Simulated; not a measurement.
# K2Te: the cost of one run

Method: DFT PBE, scalar-relativistic, plane waves, PAW.

### Step 1. The structure to begin with

Symmetry: P6_3/mmc, No. 194, hexagonal system. Conventional cell: a = 5.872 Å, b = 5.872 Å, c = 7.830 Å, α = 90.00°, β = 90.00°, γ = 120.00°. K (site symmetry -3m) is surrounded by 8 K at 3.91 to 3.92 Å and 6 Te at 3.91 Å. K (site symmetry -6m2) has 3 Te at 3.39 Å as nearest neighbours. Te (site symmetry -6m2) has 11 K at 3.39 to 3.92 Å as nearest neighbours.

Structure file:

```cif
data_structure
_symmetry_space_group_name_H-M 'P6_3/mmc'
_symmetry_Int_Tables_number 194
_cell_length_a 5.8716
_cell_length_b 5.8716
_cell_length_c 7.8301
_cell_angle_alpha 90.000
_cell_angle_beta 90.000
_cell_angle_gamma 120.000
_cell_volume 233.78
loop_
_atom_site_label
_atom_site_type_symbol
_atom_site_symmetry_multiplicity
_atom_site_Wyckoff_symbol
_atom_site_fract_x
_atom_site_fract_y
_atom_site_fract_z
_atom_site_occupancy
K1 K 2 a 0.00000 0.00000 0.00000 1
K2 K 2 d 0.33333 0.66667 0.75000 1
Te1 Te 2 c 0.33333 0.66667 0.25000 1
```

The start is the relaxed end of an invented cell (made as: species swapped into a database cell of Tb2Tl (P6_3/mmc, No. 194)), taken up again for a closer look.

### Step 2. The guess as it stands, on a coarse mesh

Contents of input.yaml:

```yaml
crystal:
  lattice:
    - [5.8715801, 0.0, 0.0]
    - [-2.9357901, 5.0849375, 0.0]
    - [0.0, 0.0, 7.8300998]
  atoms:
    - { symbol: K, position: [0.0, 0.0, 0.0] }
    - { symbol: K, position: [0.0, 0.0, 0.5] }
    - { symbol: K, position: [0.3333333, 0.6666667, 0.75] }
    - { symbol: K, position: [0.6666667, 0.3333333, 0.25] }
    - { symbol: Te, position: [0.3333333, 0.6666667, 0.25] }
    - { symbol: Te, position: [0.6666667, 0.3333333, 0.75] }
basis:
  ecutwfc: 420
kpoints:
  mp_grid: { grid: [3, 3, 2] }
hamiltonian:
  xc: pbe
scf:
  occupations: { method: gaussian, width: 0.1 }
  lower_state_search: "off"
output:
  forces: true
  stress: true
  eigenvalues: true
```

Started as:

```bash
dft run input.yaml --threads 4 --pin off --max-ram 8192MiB --backend cpu --events-out ev --progress --plain --runs-dir out
```

Q: Estimate wall time and peak memory on 4 threads of Arm Neoverse V2, shared host.

About 1.3 s, with a peak of 0.55 GiB.
